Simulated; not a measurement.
**Si5P3 (P-3m1) at 2 levels of theory**

One geometry, relaxed with PBE; plane waves with PAW potentials, scalar-relativistic. No spin polarisation. Gaps are the least over mesh and band path; pressure is positive in compression.

```
CELL_PARAMETERS angstrom
3.62187 0.00000 0.00000
-1.81093 3.13663 0.00000
0.00000 0.00000 31.75724
ATOMIC_POSITIONS crystal
Si 0.00000 0.00000 0.96310
Si 0.00000 0.00000 0.03690
Si 0.66667 0.33333 0.22702
Si 0.66667 0.33333 0.30102
Si 0.33333 0.66667 0.40395
Si 0.33333 0.66667 0.32951
Si 0.66667 0.33333 0.59605
Si 0.66667 0.33333 0.67049
Si 0.33333 0.66667 0.77298
Si 0.33333 0.66667 0.69898
P 0.66667 0.33333 0.93245
P 0.33333 0.66667 0.06755
P 0.00000 0.00000 0.19614
P 0.66667 0.33333 0.43497
P 0.33333 0.66667 0.56503
P 0.00000 0.00000 0.80386
```

```csv
level,cutoff (eV),k mesh,gap (eV),pressure (GPa)
PBE,420,12×12×1,0.61,0.0
```

Q: What comes out on the same cell with r2SCAN?

A:
```json
{"level": "r2SCAN", "cutoff (eV)": "500", "k mesh": "12×12×1", "gap (eV)": "0.85", "pressure (GPa)": "-1.4"}
```

The cell holds layers, chains or molecules and no dispersion correction was added, so their binding is poorly described.

The cell was found from a proposed guess, not taken from experiment.

Wall-clock times with 16 atoms in the input, where recorded: PBE cell relaxation (2 runs), 79 s to 6.4 min each; PBE single point, 5.9 min; r2SCAN single point, 10 min. They ran on one thread of Intel Xeon at 2.5 GHz (Skylake/Cascade Lake). Each time covers all that its run computed. The hosts were shared, and the program was a development build.
